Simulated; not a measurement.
## YAu with and without relativity

```yaml
crystal:
  lattice:
    - [3.60457, 0.00000, 0.00000]
    - [0.00000, 3.60457, 0.00000]
    - [0.00000, 0.00000, 3.60457]
  atoms:
    - { symbol: Y, position: [0.50000, 0.50000, 0.50000] }
    - { symbol: Au, position: [0.00000, 0.00000, 0.00000] }
```

The cell comes from a relaxation on PAW files under the same functional, begun from a database entry that needn't be the ground state.

All-electron LAPW under PBE, with a Γ-centred 12×12×12 k mesh, Fermi–Dirac smearing of 0.05 eV, no spin polarisation. The basis error target is 0.5 meV/atom. The same cell is solved at each level of relativity (Schrödinger's equation, the scalar-relativistic one, Dirac's), and each level may then relax the cell.

The elements are taken as Au fcc, Y hcp, each relaxed on PAW files under the same functional and computed by the same method as the compound; zero-point and thermal terms are left out. Formation energies keep the scalar-relativistic cells of compound and elements, so at the other levels neither side is at rest.

| level | P at the cell (GPa) | gap (eV) | ΔE(formation) at the fixed cells (eV/atom) | relaxed V (Å³/atom) |
| --- | --- | --- | --- | --- |
| scalar-relativistic | -0.01 | 0.00 | ? | 23.42 |
| non-relativistic | 9.86 | 0.00 | -0.289 | ? |
| with spin–orbit coupling | -0.63 | 0.00 | -0.901 | 23.25 |

(1) Fill in "ΔE(formation) at the fixed cells (eV/atom)" for the row "scalar-relativistic".

(2) What belongs in the row "non-relativistic", column "relaxed V (Å³/atom)"?

(3) Does scalar relativity shrink or swell this crystal?

(4) How do the Löwdin populations move when relativity is switched off?

Results:

(1) -0.881.

(2) 26.46.

(3) It shrinks it by 11.5 % in volume against the non-relativistic cell.

(4) Y 4d 2.23 → 2.31, Au 6s 1.13 → 0.99, Au 5d 9.59 → 9.70 electrons an atom. The projections hold only the shells that the free atoms fill, so charge of other character is partly counted to these shells and partly left out.

Timing: 6 timed runs behind this (inputs of 2 atoms) took 38 s to 17 min of wall time each (median 89 s), on one thread of Arm Neoverse V1. Launch command: `dft run input.yaml --threads 1 --pin off --max-ram 2048MiB --backend cpu --events-out ev --progress --plain --runs-dir out`. The hosts were shared, so the times are rough. The program was a development build.
